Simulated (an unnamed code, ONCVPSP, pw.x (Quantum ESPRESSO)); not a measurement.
# What a changed setting does to a pw.x run (fcc Au)

Potential: optimised norm-conserving Vanderbilt (ONCV), ONCVPSP 4.0.1.1 (patched build), PBEsol; core [Kr] 4d10 4f14, reference 5s2 5p6 5d10 6s1; waves: 5s+6s: rc 1.75 bohr, ncon 4, nbas 9, qcut 7.9 1/bohr, 2 projectors; 5p: rc 1.45 bohr, ncon 5, nbas 10, qcut 11.7 1/bohr, 2 projectors, debl 1.8 Ha; 5d: rc 1.60 bohr, ncon 4, nbas 7, qcut 6.7 1/bohr, 2 projectors, debl 2.9 Ha; local part: polynomial inside 0.95 bohr (lpopt 1, dvloc0 6 Ha); core correction: Teter function, fcfact 4, rcfact 1.8. In the p channel the program set the typed energies aside and used -2.198, 0.250 Ha.

The reference run (k-mesh 14³, cutoffs 125/500 Ry, Fermi–Dirac 0.01 Ry, mixing_beta 0.4, conv_thr 1e-9, no spin) gives -2.24 GPa at 17.095 Å³/atom, where all-electron LAPW gives -0.81 GPa. This run, with its own iteration cap, changes smearing to mp.

```
&control
  calculation='scf', prefix='x', pseudo_dir='./', outdir='./tmp', tstress=.true., disk_io='none'
/
&system
  ibrav=0, nat=1, ntyp=1, ecutwfc=125, ecutrho=500, nbnd=18,
  occupations='smearing', smearing='mp', degauss=0.01
/
&electrons
  conv_thr=1e-09, mixing_beta=0.4, electron_maxstep=70
/
ATOMIC_SPECIES
Au 1.0 Au.UPF
CELL_PARAMETERS angstrom
  0.00000000 2.04462203 2.04462203
  2.04462203 0.00000000 2.04462203
  2.04462203 2.04462203 0.00000000
ATOMIC_POSITIONS crystal
Au 0.0000 0.0000 0.0000
K_POINTS automatic
14 14 14 0 0 0
```

```bash
pw.x < Au.scf.in > Au.scf.out
```

**Question.** How does the run end?

**Answer.** It converges in 8 iterations; the free energy moves by +9.7 meV/atom and the pressure by -0.08 GPa. This scheme is built to cancel the term in the square of the width that Fermi–Dirac smearing leaves in the F of a metal.

```
Message from routine setup:
     using ibrav=0 with symmetry is DISCOURAGED, use correct ibrav instead
     lattice parameter (alat)  =       5.4642  a.u.
     unit-cell volume          =     115.3628 (a.u.)^3
     number of electrons       =        19.00
     number of Kohn-Sham states=           18
     kinetic-energy cutoff     =     125.0000  Ry
     charge density cutoff     =     500.0000  Ry
     scf convergence threshold =      1.0E-09
     Exchange-correlation= PBESOL
     number of k points=   104  Methfessel-Paxton smearing, width (Ry)=  0.0100
     iteration #  1     ecut=   125.00 Ry     beta= 0.40
     total energy              =    -309.03229275 Ry
     estimated scf accuracy    <       0.07081714 Ry
     iteration #  2     ecut=   125.00 Ry     beta= 0.40
     total energy              =    -309.04457894 Ry
     estimated scf accuracy    <       0.00185904 Ry
     iteration #  3     ecut=   125.00 Ry     beta= 0.40
     total energy              =    -309.04446090 Ry
     estimated scf accuracy    <       0.00057503 Ry
     [... 2 iterations left out ...]
     iteration #  6     ecut=   125.00 Ry     beta= 0.40
     total energy              =    -309.04450465 Ry
     estimated scf accuracy    <          5.3E-09 Ry
     iteration #  7     ecut=   125.00 Ry     beta= 0.40
     total energy              =    -309.04450466 Ry
     estimated scf accuracy    <          5.4E-09 Ry
     iteration #  8     ecut=   125.00 Ry     beta= 0.40
     the Fermi energy is    20.3644 ev
!    total energy              =    -309.04450466 Ry
     estimated scf accuracy    <          2.5E-11 Ry
     smearing contrib. (-TS)   =       0.00005255 Ry
     The total energy is F=E-TS. E is the sum of the following terms:
     one-electron contribution =     -78.44529104 Ry
     hartree contribution      =      51.78481321 Ry
     xc contribution           =     -68.19783357 Ry
     ewald contribution        =    -214.18624582 Ry
     convergence has been achieved in   8 iterations
          total   stress  (Ry/bohr**3)                   (kbar)     P=      -23.14
     Message from routine punch:
     Nothing written, as per user request (disk_io='none')
```

The run took about 1.9 min on one core of a shared host (Neoverse-N1, 64 threads, 124 GiB, load 52).

The version of Quantum ESPRESSO was 7.5.
